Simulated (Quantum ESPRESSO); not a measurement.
# SnGeCl4 (P6/mmm) in Quantum ESPRESSO: a series of runs

The runs below take SnGeCl4 through real-space fields, with PW86PBE+D3, PBEsol.

Program: Quantum ESPRESSO 7.5. These are calculated values, not measurements. Logs are shortened: lines on timing, memory, paths and dates and some standing lists are left out, and cuts for length are marked.

## (1) The crystal as given

The structure is hexagonal, space group P6/mmm (No. 191). The conventional cell has a = 4.213 Å, b = 4.213 Å, c = 8.730 Å, α = 90.00°, β = 90.00°, γ = 120.00°. Sn (site symmetry 6/mmm) has 12 Cl at 3.35 Å as nearest neighbours. Around Ge (site symmetry 6/mmm) lie 12 Cl at 3.19 Å. Around Cl (site symmetry 3m) lie 3 Cl at 2.43 Å.

The cell was built by a generator and needn't be a form met in nature.

## (2) Real-space fields, PW86PBE+D3

File pw.in:

```
&CONTROL
  calculation = 'scf'
  prefix = 'pwscf'
  outdir = './tmp'
  pseudo_dir = './pseudo'
  tprnfor = .true.
  tstress = .true.
  disk_io = 'low'
/
&SYSTEM
  ibrav = 0
  nat = 6
  ntyp = 3
  ecutwfc = 78
  nbnd = 38
  input_dft = 'pw86pbe'
  occupations = 'smearing'
  smearing = 'fd'
  degauss = 0.00367493
  vdw_corr = 'grimme-d3'
  dftd3_version = 3
/
&ELECTRONS
  conv_thr = 1.2d-09
  electron_maxstep = 120
  mixing_beta = 0.5
/
ATOMIC_SPECIES
Sn   118.7100 Sn.upf
Ge    72.6300 Ge.upf
Cl    35.4500 Cl.upf
CELL_PARAMETERS angstrom
   4.2129594600    0.0000000000    0.0000000000
  -2.1064797300    3.6485299200    0.0000000000
   0.0000000000    0.0000000000    8.7302077700
ATOMIC_POSITIONS crystal
Sn     0.0000000000    0.0000000000    0.0000000000
Ge     0.0000000000    0.0000000000    0.5000000000
Cl     0.3333333300    0.6666666700    0.7366909400
Cl     0.3333333300    0.6666666700    0.2633090600
Cl     0.6666666700    0.3333333300    0.7366909400
Cl     0.6666666700    0.3333333300    0.2633090600
K_POINTS automatic
7 7 3 0 0 0
```

File pp_density.in:

```
&INPUTPP
  prefix = 'pwscf'
  outdir = './tmp'
  filplot = 'density.dat'
  plot_num = 0
/
&PLOT
  nfile = 1
  filepp(1) = 'density.dat'
  iflag = 3
  output_format = 6
  fileout = 'density.cube'
/
```

File pp_potential.in:

```
&INPUTPP
  prefix = 'pwscf'
  outdir = './tmp'
  filplot = 'potential.dat'
  plot_num = 11
/
&PLOT
  nfile = 1
  filepp(1) = 'potential.dat'
  iflag = 3
  output_format = 6
  fileout = 'potential.cube'
/
```

File pp_elf.in:

```
&INPUTPP
  prefix = 'pwscf'
  outdir = './tmp'
  filplot = 'elf.dat'
  plot_num = 8
/
&PLOT
  nfile = 1
  filepp(1) = 'elf.dat'
  iflag = 3
  output_format = 6
  fileout = 'elf.cube'
/
```

File pp_potential_ks.in:

```
&INPUTPP
  prefix = 'pwscf'
  outdir = './tmp'
  filplot = 'potential_ks.dat'
  plot_num = 1
/
&PLOT
  nfile = 1
  filepp(1) = 'potential_ks.dat'
  iflag = 3
  output_format = 6
  fileout = 'potential_ks.cube'
/
```

Potentials or basis: PseudoDojo 0.4.1 SR PBE standard.

Command:

```
$ OMP_NUM_THREADS=1 pw.x -in pw.in > pw.out
$ OMP_NUM_THREADS=1 pp.x -in pp_density.in > pp_density.out
$ OMP_NUM_THREADS=1 pp.x -in pp_potential.in > pp_potential.out
$ OMP_NUM_THREADS=1 pp.x -in pp_elf.in > pp_elf.out
$ OMP_NUM_THREADS=1 pp.x -in pp_potential_ks.in > pp_potential_ks.out
```

pw.out:

```text
This program is part of the open-source Quantum ESPRESSO suite
     for quantum simulation of materials; please cite
         "P. Giannozzi et al., J. Phys.:Condens. Matter 21 395502 (2009);
         "P. Giannozzi et al., J. Phys.:Condens. Matter 29 465901 (2017);
         "P. Giannozzi et al., J. Chem. Phys. 152 154105 (2020);
     in publications or presentations arising from this work. More details at

     IMPORTANT: XC functional enforced from input :
     Exchange-correlation= PW86PBE
                           (   1   4  21   4   0   0   0)
     Any further DFT definition will be discarded
     Please, verify this is what you really want

     Message from routine setup:
     using ibrav=0 with symmetry is DISCOURAGED, use correct ibrav instead

     G-vector sticks info
     --------------------
     sticks:   dense  smooth     PW     G-vecs:    dense   smooth      PW
     Sum        1369    1369    379                84393    84393   12331

     Using Slab Decomposition

     bravais-lattice index     =            0
     lattice parameter (alat)  =       7.9613  a.u.
     unit-cell volume          =     905.5791 (a.u.)^3
     number of atoms/cell      =            6
     number of atomic types    =            3
     number of electrons       =        56.00
     number of Kohn-Sham states=           38
     kinetic-energy cutoff     =      78.0000  Ry
     charge density cutoff     =     312.0000  Ry
     scf convergence threshold =      1.2E-09
     mixing beta               =       0.5000
     number of iterations used =            8  plain     mixing
     Exchange-correlation= PW86PBE
                           (   1   4  21   4   0   0   0)

     celldm(1)=   7.961340  celldm(2)=   0.000000  celldm(3)=   0.000000
     celldm(4)=   0.000000  celldm(5)=   0.000000  celldm(6)=   0.000000

     crystal axes: (cart. coord. in units of alat)
               a(1) = (   1.000000   0.000000   0.000000 )
               a(2) = (  -0.500000   0.866025   0.000000 )
               a(3) = (   0.000000   0.000000   2.072227 )

     reciprocal axes: (cart. coord. in units 2 pi/alat)
               b(1) = (  1.000000  0.577350 -0.000000 )
               b(2) = (  0.000000  1.154701  0.000000 )
               b(3) = (  0.000000 -0.000000  0.482573 )

     PseudoPot. # 1 for Sn read from file:
     Sn.upf
     Pseudo is Norm-conserving + core correction, Zval = 14.0
     Generated using ONCVPSP code by D. R. Hamann
     Using radial grid of 1628 points,  6 beta functions with:
                l(1) =   0
                l(2) =   0
                l(3) =   1
                l(4) =   1
                l(5) =   2
[... 40 lines left out ...]
         5        Cl     tau(   5) = (   0.5000000   0.2886751   1.5265908  )
         6        Cl     tau(   6) = (   0.5000000   0.2886751   0.5456361  )

     --------------------------------------------
     DFT-D3 Dispersion Correction (3-body terms):
     --------------------------------------------
       Reference C6 values for interpolation:

         atom   Coordination number   C6
         Cl         0.000           184.69
         Cl         0.997           180.80
         Ge         0.000           727.09
         Ge         0.943           633.70
         Ge         1.945           573.31
         Ge         2.919           459.90
         Ge         3.897           360.58
         Sn         0.000          1255.14
         Sn         0.951          1084.09
         Sn         1.950          1010.83
         Sn         2.926           818.29
         Sn         3.912           672.20

       Values used:

         atom   Coordination number  R0_AB[au]  C6      C8
         Sn         2.198            3.957    983.94 123495.29
         Ge         1.396            3.649    608.83  56074.86
         Cl         3.237            2.933    180.80   7543.49
         Cl         3.237            2.933    180.80   7543.49
         Cl         3.237            2.933    180.80   7543.49
         Cl         3.237            2.933    180.80   7543.49

         Molecular C6 ( Ry / a.u.^6 ) =     11841.79

     number of k points=    16  Fermi-Dirac smearing, width (Ry)=  0.0037
                       cart. coord. in units 2pi/alat
        k(    1) = (   0.0000000   0.0000000   0.0000000), wk =   0.0136054
        k(    2) = (   0.0000000   0.0000000   0.1608575), wk =   0.0272109
        k(    3) = (   0.0000000   0.1649572   0.0000000), wk =   0.0816327
        k(    4) = (   0.0000000   0.1649572   0.1608575), wk =   0.1632653
        k(    5) = (   0.0000000   0.3299144   0.0000000), wk =   0.0816327
        k(    6) = (   0.0000000   0.3299144   0.1608575), wk =   0.1632653
[... 8 lines left out ...]
        k(   15) = (   0.2857143   0.4948717   0.0000000), wk =   0.0816327
        k(   16) = (   0.2857143   0.4948717   0.1608575), wk =   0.1632653

     Dense  grid:    84393 G-vectors     FFT dimensions: (  45,  45,  96)

     Initial potential from superposition of free atoms

     starting charge      55.9976, renormalised to      56.0000
     Starting wfcs are   34 randomized atomic wfcs +    4 random wfcs

     Self-consistent Calculation

     iteration #  1     ecut=    78.00 Ry     beta= 0.50
     Davidson diagonalization with overlap
     ethr =  1.00E-02,  avg # of iterations =  7.4

     total energy              =    -467.21672911 Ry
     estimated scf accuracy    <       0.69288133 Ry
[... 64 lines left out ...]
     iteration # 11     ecut=    78.00 Ry     beta= 0.50
     Davidson diagonalization with overlap
     ethr =  2.01E-11,  avg # of iterations =  3.9

     End of self-consistent calculation

          k = 0.0000 0.0000 0.0000 ( 10619 PWs)   bands (ev):

   -18.3538 -18.3337 -18.3337 -18.2891 -18.2891 -14.6685 -14.6374 -14.6374
   -14.5848 -14.5848 -10.0636  -9.9530  -5.6199  -5.5873  -1.5256   0.1634
     1.7837   1.7837   1.8412   1.8412   2.0808   4.5299   5.4777   5.4777
     5.6001   5.9485   5.9996   5.9996   7.8898   9.4201   9.4201  10.7065
    10.9747  10.9747  12.1158  14.1717  14.1717  15.8947
[... 115 lines left out ...]
   -18.3527 -18.3348 -18.3344 -18.2884 -18.2876 -14.6610 -14.6439 -14.6416
   -14.5807 -14.5758  -8.6223  -8.5798  -7.8815  -7.8459  -1.2004  -0.2010
     1.1537   2.0991   2.8389   3.3979   3.4063   3.8442   4.1550   4.1852
     5.2920   5.3151   7.9996   8.5271   8.5789   8.8014   8.8052   8.8535
     9.0510   9.0917  14.4779  15.9258  15.9767  16.0424

     the Fermi energy is     8.0493 ev

!    total energy              =    -467.55765034 Ry
     estimated scf accuracy    <          7.1E-10 Ry
     smearing contrib. (-TS)   =      -0.00289592 Ry
     internal energy E=F+TS    =    -467.55475442 Ry

     The total energy is F=E-TS. E is the sum of the following terms:
     one-electron contribution =    -152.74294999 Ry
     hartree contribution      =     108.29331197 Ry
     xc contribution           =    -123.82942846 Ry
     ewald contribution        =    -299.18632759 Ry
     DFT-D3 Dispersion         =      -0.08936036 Ry

     convergence has been achieved in  11 iterations

     Forces acting on atoms (cartesian axes, Ry/au):

     atom    1 type  1   force =    -0.00000000    0.00000000    0.00000000
     atom    2 type  2   force =    -0.00000000    0.00000000   -0.00000000
     atom    3 type  3   force =     0.00000000   -0.00000000   -0.01098532
     atom    4 type  3   force =    -0.00000000   -0.00000000    0.01098532
     atom    5 type  3   force =     0.00000000    0.00000000   -0.01098532
     atom    6 type  3   force =    -0.00000000    0.00000000    0.01098532

     Total force =     0.021971     Total SCF correction =     0.000039

     Computing stress (Cartesian axis) and pressure

          total   stress  (Ry/bohr**3)                   (kbar)     P=      148.03
   0.00157940  -0.00000000   0.00000000          232.34       -0.00        0.00
   0.00000000   0.00157940  -0.00000000            0.00      232.34       -0.00
   0.00000000   0.00000000  -0.00013994            0.00        0.00      -20.59

=------------------------------------------------------------------------------=
   JOB DONE.
=------------------------------------------------------------------------------=
```

pp_potential.out:

```text
This program is part of the open-source Quantum ESPRESSO suite
     for quantum simulation of materials; please cite
[... 5 lines left out ...]

     IMPORTANT: XC functional enforced from input :
     Exchange-correlation= PW86PBE
                           (   1   4  21   4   0   0   0)
     Any further DFT definition will be discarded
     Please, verify this is what you really want

     G-vector sticks info
     --------------------
     sticks:   dense  smooth     PW     G-vecs:    dense   smooth      PW
     Sum        1369    1369    379                84393    84393   12331

     Using Slab Decomposition

     Calling punch_plot, plot_num =  11
     Writing data to file  potential.dat
     Reading data from file  potential.dat

     Writing data to be plotted to file potential.cube
     Plot Type: 3D                     Output format: Gaussian cube

=------------------------------------------------------------------------------=
   JOB DONE.
=------------------------------------------------------------------------------=
```

It took 2 min on 1 thread of Intel Xeon Platinum 8488C (Sapphire Rapids), shared host; peak memory 0.23 GiB.

What came out:

| Item | Value |
| --- | --- |
| Free energy | -6361.4459 eV |
| Pressure | 14.8 GPa |
| Largest force | 0.282 eV/Å |
| Band gap on the k mesh | none (metal or under the smearing width) |

Forces in eV/Å, atoms in the order of the input:
```
Sn   0.000  0.000  0.000
Ge   0.000  0.000  0.000
Cl   0.000  0.000 -0.282
Cl   0.000  0.000  0.282
Cl   0.000  0.000 -0.282
Cl   0.000  0.000  0.282
```

Caveat: the potentials were made for another functional, which shifts forces and pressure; pairwise dispersion overbinds metals, which lowers pressure and volume.

## (3) Real-space fields, PBEsol

File pw.in:

```
&CONTROL
  calculation = 'scf'
  prefix = 'pwscf'
  outdir = './tmp'
  pseudo_dir = './pseudo'
  tprnfor = .true.
  tstress = .true.
  disk_io = 'low'
/
&SYSTEM
  ibrav = 0
  A = 4.21295946
  nat = 6
  ntyp = 3
  ecutwfc = 78
  nbnd = 38
  occupations = 'smearing'
  smearing = 'fd'
  degauss = 0.01469973
/
&ELECTRONS
  conv_thr = 1.2d-09
  electron_maxstep = 120
  mixing_beta = 0.5
/
ATOMIC_SPECIES
Sn   118.7100 Sn.upf
Ge    72.6300 Ge.upf
Cl    35.4500 Cl.upf
CELL_PARAMETERS alat
   1.0000000000    0.0000000000    0.0000000000
  -0.5000000000    0.8660254044    0.0000000000
   0.0000000000    0.0000000000    2.0722268640
ATOMIC_POSITIONS alat
Sn     0.0000000000    0.0000000000    0.0000000000
Ge     0.0000000000    0.0000000000    1.0361134320
Cl    -0.0000000050    0.5773502725    1.5265907563
Cl    -0.0000000050    0.5773502725    0.5456361077
Cl     0.5000000050    0.2886751319    1.5265907563
Cl     0.5000000050    0.2886751319    0.5456361077
K_POINTS automatic
9 9 4 0 0 0
```

pp_density.in is that of step 2.

pp_potential.in is that of step 2.

pp_elf.in is that of step 2.

pp_potential_ks.in is that of step 2.

Potentials or basis: PseudoDojo 0.4.1 SR PBEsol standard.

Command:

```
$ OMP_NUM_THREADS=1 pw.x -in pw.in > pw.out
$ OMP_NUM_THREADS=1 pp.x -in pp_density.in > pp_density.out
$ OMP_NUM_THREADS=1 pp.x -in pp_potential.in > pp_potential.out
$ OMP_NUM_THREADS=1 pp.x -in pp_elf.in > pp_elf.out
$ OMP_NUM_THREADS=1 pp.x -in pp_potential_ks.in > pp_potential_ks.out
```

pw.out:

```text
This program is part of the open-source Quantum ESPRESSO suite
     for quantum simulation of materials; please cite
         "P. Giannozzi et al., J. Phys.:Condens. Matter 21 395502 (2009);
         "P. Giannozzi et al., J. Phys.:Condens. Matter 29 465901 (2017);
         "P. Giannozzi et al., J. Chem. Phys. 152 154105 (2020);
     in publications or presentations arising from this work. More details at

     Message from routine setup:
     using ibrav=0 with symmetry is DISCOURAGED, use correct ibrav instead

     G-vector sticks info
     --------------------
     sticks:   dense  smooth     PW     G-vecs:    dense   smooth      PW
     Sum        1369    1369    379                84393    84393   12703

     Using Slab Decomposition

     bravais-lattice index     =            0
     lattice parameter (alat)  =       7.9613  a.u.
     unit-cell volume          =     905.5791 (a.u.)^3
     number of atoms/cell      =            6
[... 492 lines left out ...]
     4.4888   4.4888   8.1249   8.3755   8.3755   8.4232   8.6079   8.6079
     8.7193   8.7279  14.5792  14.6208  15.8697  15.8697

     the Fermi energy is     7.8559 ev

!    total energy              =    -466.27673732 Ry
     estimated scf accuracy    <          1.5E-11 Ry
     smearing contrib. (-TS)   =      -0.03961573 Ry
     internal energy E=F+TS    =    -466.23712159 Ry

     The total energy is F=E-TS. E is the sum of the following terms:
     one-electron contribution =    -152.69546757 Ry
     hartree contribution      =     107.75930007 Ry
     xc contribution           =    -122.11462651 Ry
     ewald contribution        =    -299.18632758 Ry

     convergence has been achieved in  11 iterations

     Forces acting on atoms (cartesian axes, Ry/au):

     atom    1 type  1   force =     0.00000000    0.00000000   -0.00000000
     atom    2 type  2   force =     0.00000000   -0.00000000   -0.00000000
     atom    3 type  3   force =     0.00000000   -0.00000000   -0.00841286
     atom    4 type  3   force =     0.00000000   -0.00000000    0.00841286
     atom    5 type  3   force =    -0.00000000    0.00000000   -0.00841286
     atom    6 type  3   force =     0.00000000    0.00000000    0.00841286

     Total force =     0.016826     Total SCF correction =     0.000001

     Computing stress (Cartesian axis) and pressure

          total   stress  (Ry/bohr**3)                   (kbar)     P=       78.38
   0.00104724  -0.00000000   0.00000000          154.05       -0.00        0.00
  -0.00000000   0.00104724  -0.00000000           -0.00      154.05       -0.00
   0.00000000   0.00000000  -0.00049601            0.00        0.00      -72.97

=------------------------------------------------------------------------------=
   JOB DONE.
=------------------------------------------------------------------------------=
```

Run time: 4 min. Hardware: 1 thread of Intel Xeon Platinum 8488C (Sapphire Rapids), shared host; peak memory 0.35 GiB.

What came out:

```yaml
Free_energy: -6344.0182 eV
Pressure: 7.8 GPa
Largest_force: 0.216 eV/Å
Band_gap_on_the_k_mesh: none (metal or under the smearing width)
```

Forces on the atoms (eV/Å):
```
Sn   0.000  0.000  0.000
Ge   0.000  0.000  0.000
Cl   0.000  0.000 -0.216
Cl   0.000  0.000  0.216
Cl   0.000  0.000 -0.216
Cl   0.000  0.000  0.216
```
